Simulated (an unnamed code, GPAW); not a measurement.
CaO: GLLB-SC, run from Python

These are simulated results from GPAW 26.7.0, not measurements. The cell was built from a prototype and was relaxed with r2SCAN in plane waves (unnamed code). It may be hypothetical. It is a single sheet, repeated along a and b, with vacuum along c. All runs are without spin polarisation.

The sheet's in-plane cell has a = 3.760 Å, b = 3.760 Å (γ = 120.0°), and its outermost atoms lie 0.00 Å apart along the normal. Ca is surrounded by 3 O at 2.17 Å; O is surrounded by 3 Ca at 2.17 Å.

GLLB-SC is a model potential. Its fundamental gap is the Kohn-Sham gap plus a derivative discontinuity, which the script evaluates at the band edges among the listed k points. Its total energy isn't variational and serves nothing here.

Input script:

```python
import json
from ase import Atoms
from gpaw import GPAW, PW, FermiDirac

atoms = Atoms(['Ca', 'O'],
              cell=[[3.76040397, 0.0, 0.0], [-1.88020199, 3.25660537, 0.0], [0.0, 0.0, 24.6]],
              scaled_positions=[[0.333333333, 0.666666667, 0.333333333], [0.666666667, 0.333333333, 0.333333333]],
              pbc=True)
calc = GPAW(mode=PW(400), xc='GLLBSC', kpts={'size': (6, 6, 1), 'gamma': True},
            occupations=FermiDirac(0.02), maxiter=100, legacy_gpaw=True, txt='gpaw.txt')
atoms.calc = calc
res = {'energy': atoms.get_potential_energy(force_consistent=True)}
res['electrons'] = calc.get_number_of_electrons()
res['k'] = calc.get_ibz_k_points().tolist()
res['levels'] = [calc.get_eigenvalues(kpt=i).tolist() for i in range(len(res['k']))]
points = [[0.0, 0.0, 0.0], [0.5, 0.0, 0.0], [0.333333, 0.333333, 0.0], [0.0, 0.5, 0.0]]
bands = calc.fixed_density(kpts=points, symmetry='off', nbands=round(res['electrons']) // 2 + 6, convergence={'bands': -2}, txt='bands.txt')
res['points'] = [bands.get_eigenvalues(kpt=i).tolist() for i in range(len(points))]
homo, lumo = bands.get_homo_lumo()
potential = calc.hamiltonian.xc.response.calculate_discontinuity_potential(homo, lumo)
res['discontinuity'] = bands.hamiltonian.xc.response.calculate_discontinuity(potential)
json.dump(res, open('results.json', 'w'))
print('free energy (eV):', round(res['energy'], 5))
```

Command: `python run.py`.

The log gpaw.txt, trimmed of paths, versions and times, then the last line on the terminal. An iter line gives the energy in eV and the logarithms of the changes of orbitals (plane waves alone) and density (c: converged):

```
___ ___ ___ _ _ _
 |   |   |_  | | | |

 | | | | | . | | | |

 |__ |  _|___|_____|  26.7.0
 |___|_|

Input parameters:
  kpts: {gamma: True,
         size: (6, 6, 1)}
  maxiter: 100
  mode: {ecut: 400.0,
         name: pw}
  occupations: {fixmagmom: False,
                name: fermi-dirac,
                width: 0.02}
  xc: GLLBSC

System changes: positions, numbers, cell, pbc, initial_charges, initial_magmoms

Initialize ...

species:
  Ca:
    name:    Calcium
    Z:       20.0
    valence: 10
    core:    10
    charge:  0.0  # [|e|]
    compensation charges:
      type: gauss
      rc: 0.37  # [Å]
      lmax: 2
    cutoffs:
      filter: 2.10  # [Å]
      core: 1.17  # [Å]
    projectors
    | kind |    occ | energy [eV] | rcut [Å] |

    |------|--------|-------------|----------|

    |   3s |  2.000 |     -47.199 |    1.175 |

    |   4s |  2.000 |      -5.401 |    1.175 |

    |   3p |  6.000 |     -27.958 |    1.154 |

    |    p |        |      -0.747 |    1.154 |

    |    d |        |       0.000 |    0.937 |

    Using partial waves for Ca as LCAO basis

  O:
    name:    Oxygen
    Z:       8.0
    valence: 6
    core:    2
    charge:  0.0  # [|e|]
    compensation charges:
      type: gauss
      rc: 0.21  # [Å]
      lmax: 2
    cutoffs:
      filter: 1.17  # [Å]
      core: 0.83  # [Å]
    projectors
    | kind |    occ | energy [eV] | rcut [Å] |

    |------|--------|-------------|----------|

    |   2s |  2.000 |     -28.986 |    0.688 |

    |   2p |  4.000 |     -13.358 |    0.598 |

    |    s |        |      -1.774 |    0.688 |

    |    p |        |      13.853 |    0.598 |

    |    d |        |       0.000 |    0.619 |

    Using partial waves for O as LCAO basis

Reference energy: -20520.664754  # eV

Spin-paired calculation

Convergence criteria:
 Maximum [total energy] change in last 3 cyles: 0.0005 eV / valence electron
 Maximum integral of absolute [dens]ity change: 0.0001 electrons / valence electron
 Maximum integral of absolute [eigenst]ate change: 4e-08 eV^2 / valence electron
 Maximum number of scf [iter]ations: 100
 (Square brackets indicate name in SCF output, whereas a 'c' in
 the SCF output indicates the quantity has converged.)

Symmetries present (total): 2

  ( 1  1  0)  ( 1  0  0)
  ( 0 -1  0)  ( 0  1  0)
  ( 0  0  1)  ( 0  0  1)

36 k-points: 6 x 6 x 1 Monkhorst-Pack grid + [1/12,1/12,0.000000]
13 k-points in the irreducible part of the Brillouin zone
       k-points in crystal coordinates                weights
   0:     0.00000000    0.00000000    0.00000000          1/36
   1:     0.16666667   -0.33333333    0.00000000          2/36
   2:     0.16666667   -0.16666667    0.00000000          4/36
   3:     0.16666667    0.00000000    0.00000000          2/36
   4:     0.33333333   -0.33333333    0.00000000          4/36
   5:     0.33333333   -0.16666667    0.00000000          4/36
   6:     0.33333333    0.00000000    0.00000000          2/36
   7:     0.33333333    0.33333333    0.00000000          2/36
   8:     0.33333333    0.50000000    0.00000000          4/36
   9:     0.50000000    0.00000000    0.00000000          1/36
          ...
  12:     0.50000000    0.50000000    0.00000000          2/36

Wave functions: Plane wave expansion
  Cutoff energy: 400.000 eV
  Number of coefficients (min, max): 5453, 5514
  Pulay-stress correction: 0.000000 eV/Ang^3 (de/decut=0.000000)
  Using FFTW library
  ScaLapack parameters: grid=1x1, blocksize=None
  Wavefunction extrapolation:
    Improved wavefunction reuse through dual PAW basis

Occupation numbers: Fermi-Dirac:
  width: 0.0200  # eV

Eigensolver
   Davidson(niter=2)

Densities:
  Coarse grid: 18*18*120 grid
  Fine grid: 36*36*240 grid
  Total Charge: 0.000000

Density mixing:
  Method: separate
  Backend: msr1
  Linear mixing parameter: 0.05
  old densities: 10
  Width of damping distribution: 1.1
  Damping of long wavelength oscillations: 20

Hamiltonian:
  XC and Coulomb potentials evaluated on a 36*36*240 grid
  Using the GLLBSC Exchange-Correlation functional
  External potential:
    NoExternalPotential

XC parameters: GLLBSC functional being used consists of
  -----------------------------------------------------------------------
  | Weight | Module     | Description                                   |

  -----------------------------------------------------------------------
  |  1.000 | SCREENING  | GGA_X_PBE_SOL with 2 nearest neighbor stencil |

  |  1.000 | RESPONSE   | eps=0.0500 eV                                 |

  |  1.000 | XC         | GGA_C_PBE_SOL with 2 nearest neighbor stencil |

  -----------------------------------------------------------------------

Total number of cores used: 1

Number of atoms: 2
Number of atomic orbitals: 9
Number of bands in calculation: 9
Number of valence electrons: 16
Bands to converge: occupied

... initialized

Initializing position-dependent things.

Density initialized from atomic densities
Creating initial wave functions:
  9 bands from LCAO basis set
Positions:
   0 Ca    -0.000000    2.171070    8.200000    ( 0.0000,  0.0000,  0.0000)
   1 O      1.880202    1.085535    8.200000    ( 0.0000,  0.0000,  0.0000)

Unit cell:
           periodic     x           y           z      points  spacing
  1. axis:    yes    3.760404    0.000000    0.000000    18     0.1809
  2. axis:    yes   -1.880202    3.256605    0.000000    18     0.1809
  3. axis:    yes    0.000000    0.000000   24.600000   120     0.2050

  Lengths:   3.760404   3.760404  24.600000
  Angles:   90.000000  90.000000 120.000000

Effective grid spacing dv^(1/3) = 0.1979

iter:   1   -16.953439
iter:   2   -18.064533   -0.73  -0.81
iter:   3   -10.717298   +0.24  -0.83
iter:   4   -10.767868   -1.09  -1.01
iter:   5   -12.181485   -0.42  -1.24
iter:   6   -10.432667   -1.20  -1.18
iter:   7   -10.084682   -1.19  -1.70
iter:   8   -10.112237   -1.89  -2.32
iter:   9   -10.146633   -3.10  -2.23
iter:  10   -10.180780   -3.57  -2.35
iter:  11   -10.154267   -3.66  -2.58
iter:  12   -10.205431   -3.31  -2.40
iter:  13   -10.227317   -3.19  -2.88
iter:  14   -10.211285   -4.61  -3.02
iter:  15   -10.201565   -4.71  -3.34
iter:  16   -10.202658   -5.81  -3.85
iter:  17   -10.206672c  -5.28  -3.88
iter:  18   -10.205172c  -6.58  -4.03c
iter:  19   -10.204701c  -6.95  -4.42c
iter:  20   -10.204579c  -7.20  -5.33c
iter:  21   -10.204689c  -8.72c -5.23c

Converged after 21 iterations.

Energy contributions relative to reference atoms: (reference = -20520.664754)

Kinetic:        +10.459736
Potential:       -3.390714
External:        +0.000000
XC:             -16.347140
Entropy (-ST):   -0.000000
Local:           -0.926571
SIC:             +0.000000
--------------------------
Free energy:    -10.204689
Extrapolated:   -10.204689

GLLBSC response reference energy: -5.39552 eV (from HOMO)

Showing only first 2 kpts
 Kpt  Band  Eigenvalues  Occupancy
  0     6     -6.11314    2.00000
  0     7     -5.76408    2.00000
  0     8     -0.85727    0.00000

  1     6     -5.81457    2.00000
  1     7     -5.68789    2.00000
  1     8      0.42025    0.00000

Fermi level: -2.23661

Gap: 4.538 eV
Transition (v -> c):
  (s=0, k=12, n=7, [0.50, 0.50, 0.00]) -> (s=0, k=0, n=8, [0.00, 0.00, 0.00])
Direct/indirect transitions are different
Direct gap: 4.907 eV
Transition at: (s=0, k=0, n=7, [0.00, 0.00, 0.00])

free energy (eV): -10.20469
```

The gap in the log is over the mesh alone; results.json adds the listed points. GLLB-SC gives a gap of 7.21 eV (4.539 eV Kohn-Sham over the listed points plus 2.668 eV discontinuity). On the same cell, plane-wave PBE (unnamed code, 12×12×1 k points and the special points) gives a gap of 2.57 eV and r2SCAN a gap of 3.10 eV; on shared hosts these took about 6.2 and 21 core-seconds on the 2-atom cell. Semilocal gaps usually lie below measured ones.
